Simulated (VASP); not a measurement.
A run of VASP 6.6.1:

Contents of INCAR:

```
  ALGO = Fast
  EDIFF = 1E-6
  ENCUT = 520
  GGA = PS
  ISIF = 2
  ISMEAR = 0
  LASPH = True
  LCHARG = False
  LREAL = False
  LWAVE = False
  NBANDS = 26
  NELM = 100
  PREC = Accurate
  SIGMA = 0.02
```

The input KPOINTS:

```
k-points
0
Gamma
  9 9 4
```

The input POSCAR:

```
CdTe
1.0
    4.5826748352      0.0000000029      0.0000000000
   -2.2913374201      3.9687128231      0.0000000000
    0.0000000000      0.0000000000      7.5163732315
Cd Te
2 2
Direct
    0.3333333333      0.6666666667      0.0052996898
    0.6666666667      0.3333333333      0.5052996898
    0.3333333333      0.6666666667      0.3797003102
    0.6666666667      0.3333333333      0.8797003102
```

Potentials or basis: VASP PAW PBE potentials, release 64 (Cd, Te).

Run with:

```bash
$ cat potpaw_PBE.64/Cd/POTCAR potpaw_PBE.64/Te/POTCAR > POTCAR
$ mpirun -np 1 vasp_std > vasp.out
```

Hardware: 1 thread of AMD EPYC 9R45 (Zen 5) (shared host).

Task: How long does it take, and how much memory?

Result: Wall time 60 s on 1 thread of AMD EPYC 9R45 (Zen 5), on a shared host, peak memory 0.29 GiB. Counts: scf iterations 13, k points 36.
